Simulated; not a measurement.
**O started midway between two neighbours in wurtzite AlN, 97 atoms, charge 0**

All numbers come from an electronic-structure code (PAW, plane waves, no spin–orbit coupling) at the single k point (¼, ¼, ¼) without its symmetry partners. The atoms were relaxed with PBEsol in a fixed cell; other functionals are single points on those atoms unless said otherwise. The valence top and gap of the host come from its small cell on a dense mesh, with the band extrema sought between the mesh points, lined up by the mean potential, PBEsol gap 4.09 eV, HSE06 gap 5.54 eV.

Cell: a = 9.341 Å, b = 10.787 Å, c = 9.967 Å, α = 90.00°, β = 90.00°, γ = 90.00°.

Nearest atoms after relaxation, from the placed atom (for vacancies from the middle of the vacant sites): N at 1.47 Å, Al at 1.74 Å, Al at 1.95 Å, Al at 2.19 Å, N at 2.38 Å, Al at 2.49 Å, N at 2.57 Å, N at 2.78 Å.

Chemical potentials μ are those of reference phases of the elements at zero temperature by the same functional (the usual solids, diamond for C, grey Sn, and the molecules H2, N2, O2, F2, Cl2, Br2 and S8).

| functional | E(defect) − E(host) − Σ nμ + q·E_VBM (eV) | monopole (eV) | alignment (eV) | formation energy at E_F = VBM (eV) | moment (μB) | wall time, shared host |
| --- | --- | --- | --- | --- | --- | --- |
| PBEsol | 1.35 | 0.00 | 0.00 | 1.35 | 0 (no spin) | 48 s on NVIDIA H100 (relaxation) |

Problem. Estimate the formation energy and moment that HSE06 gives on these atoms.

Solution. 1.58 eV at E_F = VBM, moment 0 (no spin).

HSE06 one-electron levels near the gap (the ten most localised at most), from the host's valence top:

```
level (eV)  spin  filling  atoms sharing it  element of the atom with most weight
     -0.25  both     2.00              53.5                                spread
     -0.11  both     2.00              16.9                                     N
      0.05  both     2.00               7.6                                     N
```

All elements are taken at their own reference at once; growth conditions shift these energies, within the limits that competing phases set.

One k point and a cell of this size can leave errors of several tenths of an eV in such numbers.
